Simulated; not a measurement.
input.yaml

```yaml
crystal:
  lattice:
    - [14.0, 0.0, 0.0]
    - [0.0, 14.4, 0.0]
    - [0.0, 0.0, 14.8]
  atoms:
    - { symbol: Nb, position: [0.5, 0.5, 0.5], spin: 5.0 }
  symmetry: { detect: false, time_reversal: true }
hamiltonian:
  xc: blyp
  pseudopotentials:
    kind: paw
    paw:
      Nb: "pseudopotentials/Nb.paw"
basis:
  ecutwfc: 420
  fft_grid_basis: typed
kpoints:
  mp_grid: { grid: [1, 1, 1], shift: [0, 0, 0] }
magnetization:
  spin_polarized: true
scf:
  occupations: { method: fermi_dirac, width: 0.01 }
```

Terminal output

```
Engine: dft, aarch64-unknown-linux-gnu
Pseudopotentials: kind: paw
Pseudopotential: Nb, paw, valence charge 13, recommended cutoff 420 eV (normal) 
Functional definition: BLYP
  parameter beta = 0.0042
  parameter a = 0.04918
  parameter b = 0.132
  parameter c = 0.2533
  parameter d = 0.349
  exchange = b88_x(beta = beta)
  correlation = lyp_c(a = a, b = b, c = c, d = d)
Crystal: 1 atoms, lattice volume = 2983.680 Å³
Basis set: ecut = 420 eV, 58327 PW (Γ), exchange–correlation on 192×200×200 points (8 copies of the dense FFT grid, shifted against one another)
Bands: 13, of which v1, the nominal top of the filled ones, is band 7 counted from 1 (6 counted from 0)
Symmetry: 1 space group operations
k-points: 1
Non-local potential: Nb, projectors of the file, l = 0: 3, l = 1: 2, l = 2: 2, l = 3: 1
PAW form: soft (Blöchl's): semilocal exchange-correlation on the pseudo side does not see the compensation charge
PAW frozen core: Nb, regenerated for the run's functional, and the local potential with it (the file was generated under x = pbe(κ = 0.804, μ = 0.2195149727645171), c = pbe(β = 0.06672455060314922))
PAW one-centre angular grid: Nb, 590 points (default); XC on 64 Gauss nodes
Initial density: superposition of atomic densities (neutral atoms: chi_scale 0, normalization atom)
Starting moments: Σ|m| = 5 μB on 1 of 1 site
Initial wavefunctions: pseudopotential atomic-orbital guess
Functional: x = b88, c = lyp
iter 1 solved again at ethr=2.07e-4 eV; its pass at ethr=3.10e-3 eV (dr2=2.69e-2 eV) is discarded
SCF iter   1: F=—  HF=-4558.779995 eV  |F-HF|=—  |Δ(HF+E_count)|=         —  Δρ=4.61e-4 (↑4.61e-4 ↓4.05e-4)  dr2=2.93e-2  dr2_m=2.45e-3  M=5.000 μB ∫|m|=5.001 μB  β_m=0.30  ethr=2.07e-4  ⟨swp⟩=2.0  Hψ=198  notcnv=0
Mixer restart at iter 1: flushing history
spin=Collinear: Resta preconditioning applied to the charge; magnetization (m = ρ↑ − ρ↓) channel mixes plain (no charge-response kernel on spin).
SCF iter   2: F=—  HF=-4558.780351 eV  |F-HF|=—  |Δ(HF+E_count)|=   3.57e-4  Δρ=2.75e-4 (↑2.75e-4 ↓2.52e-4)  dr2=6.07e-3  dr2_m=1.27e-3  M=5.000 μB ∫|m|=5.001 μB  β_m=0.42  ethr=2.07e-4  ⟨swp⟩=3.0  Hψ=52  notcnv=0
...
iter 16 did not close the SCF: its close was put off for the readings that it lacked (scf_convergence_deferred on its scf_iter line)
SCF iter  16: F=-4558.852233 eV  HF=-4558.852233 eV  |F-HF|=2.66e-10  |Δ(HF+E_count)|=  8.91e-11  Δρ=3.60e-7 (↑3.60e-7 ↓5.16e-9)  dr2=2.44e-9  dr2_m=8.95e-10  M=5.000 μB ∫|m|=5.001 μB  β_m=1.00  ethr=7.11e-12  ⟨swp⟩=1.0  Hψ=60  notcnv=0
iter 17 did not close the SCF: its close was put off for the readings that it lacked (scf_convergence_deferred on its scf_iter line)
SCF iter  17: F=-4558.852233 eV  HF=-4558.852233 eV  |F-HF|=5.46e-10  |Δ(HF+E_count)|=  2.33e-10  Δρ=4.37e-7 (↑4.37e-7 ↓6.93e-9)  dr2=3.67e-9  dr2_m=1.29e-9  M=5.000 μB ∫|m|=5.001 μB  β_m=1.00  ethr=7.11e-12  ⟨swp⟩=1.0  Hψ=72  notcnv=0
iter 18 met the thresholds in force, and the SCF goes on: an eigenvalue changes by 2.95 meV, over its tolerance of 1.00 meV (output.eigenvalues, Limitations)
SCF iter  18: F=-4558.852233 eV  HF=-4558.852233 eV  |F-HF|=5.37e-11  |Δ(HF+E_count)|=  1.49e-10  Δρ=1.19e-7 (↑1.19e-7 ↓9.18e-9)  dr2=3.19e-10  dr2_m=8.99e-11  M=5.000 μB ∫|m|=5.001 μB  β_m=1.00  ethr=7.11e-12  ⟨swp⟩=1.0  Hψ=74  notcnv=0
iter 19 met the thresholds in force, and the SCF goes on: an eigenvalue changes by 3.32 meV, over its tolerance of 1.00 meV (output.eigenvalues, Limitations)
SCF iter  19: F=-4558.852233 eV  HF=-4558.852233 eV  |F-HF|=7.39e-10  |Δ(HF+E_count)|=  3.25e-10  Δρ=4.81e-7 (↑4.81e-7 ↓1.15e-8)  dr2=4.51e-9  dr2_m=1.53e-9  M=5.000 μB ∫|m|=5.001 μB  β_m=1.00  ethr=2.45e-12  ⟨swp⟩=1.0  Hψ=76  notcnv=0
Mixer restart at iter 19: flushing history
SCF iter  20: F=-4558.852233 eV  HF=-4558.852233 eV  |F-HF|=6.09e-11  |Δ(HF+E_count)|=  8.28e-11  Δρ=8.54e-8 (↑8.54e-8 ↓1.03e-8)  dr2=1.83e-10  dr2_m=4.30e-11  M=5.000 μB ∫|m|=5.001 μB  ethr=2.45e-12  ⟨swp⟩=1.0  Hψ=70  notcnv=0
SCF 1 converged in 20 iterations: F = -4558.852233 eV  dr2 = 1.83e-10
iteration 20: the least curvature of the free energy that was read at this close is 0.002 (0.093 in the run's own bands): near zero (its residual is 0.004), and the free energy falls along no way that was tried (none was if the reading's last walks met no value under 0.05)
smearing (spin ↑): bands 8 to 9 share 1.000 electrons (bands counted from 0; each is filled to between 0.4998 and 0.5002 of a full level; at each k-point the levels lie within 1.4e-5 eV, against a smearing width of 0.0100 eV). The entropy term TS of this state is 0.0139 eV
SCF converged after 20 iterations
Stability not told: the check came to no verdict; the value that it reports is -3.4e-5 (residual 2.9e-4): no lower mode is shown, and none is ruled out
an eigenvalue changed by more than its tolerance at an iteration that met the thresholds in force, so the SCF went on 2 times, its first undamped step at iteration 19: the last check found none over its tolerance
Magnetization: 5.0000 μB (9.0000 up, 4.0000 down)
Absolute magnetization: 5.0010 μB (∫|ρ↑−ρ↓|, with the PAW one-centre terms)
Spin contamination: 0.0003 ħ² per cell (⟨S²⟩ above its minimum at these occupations)
Per-site moments (μB) at R_I (Å): [(4.999760234493044, 5.775)]
Free energy (F): -4558.852233 eV
Harris-Foulkes:  -4558.852233 eV  (|F-HF|=6.09e-11)
Internal energy: -4558.838370 eV  (E = F + TS)
E sigma→0 (E₀):  -4558.845301 eV
Entropy (-TS):   -0.013863 eV (-13.863 meV/atom)
Fermi energy:    -3.082863 eV
--- Per-component energies (eV) ---
  E_band       = -333.455773
  E_kinetic    = 391.843932
  E_local      = -2617.658514  (includes V_loc(G=0)·N_el)
  E_nonlocal   = 127.841076
  E_hartree    = 1038.494642
  E_xc         = -167.960823
  E_vxc        = -202.456838  (∫ρ·V_xc dr)
  E_paw        = -3091.866177  (= ΣΔE_a)
  E_vpaw       = -110.014470  (= ΣTr[D̂ρ^β])
  E_aug_tail   = 0.000010  (compensation charges beyond the density's cutoff)
  E_ewald      = -239.619320
  E_core_change = 0.086803  (= ΣΔE_core)
  E_smearing   = -0.013863  (= −TS)
  E_closure    = -0.000000  (closes the sum)
  Σ components = -4558.852233   (vs F -4558.852233, Δ=0.00e0)
--- Band table (eV) ---
  k-point 0 ↑: bands = ["-58.3517", "-34.5521", "-34.5521", "-34.5519", "-4.1008", "-3.3644", "-3.3642", "-3.3642", "-3.0829", "-3.0829", "-1.0132", "-1.0117", "-1.0098"]
  k-point 0 ↓: bands = ["-56.5437", "-32.5427", "-32.5427", "-32.5424", "-2.4399", "-1.2987", "-1.2986", "-1.0302", "-1.0297", "-1.0297", "0.1635", "0.2011", "0.2102"]
```

Launched by

```sh
dft run input.yaml --threads 4 --pin off --max-ram 8192MiB --backend cpu --events-out ev --progress --plain --runs-dir out
```

On 4 threads of Arm Neoverse V1 (shared host) this took about 110 s of wall time and 420 s of CPU time, with 1.7 GiB at the peak.
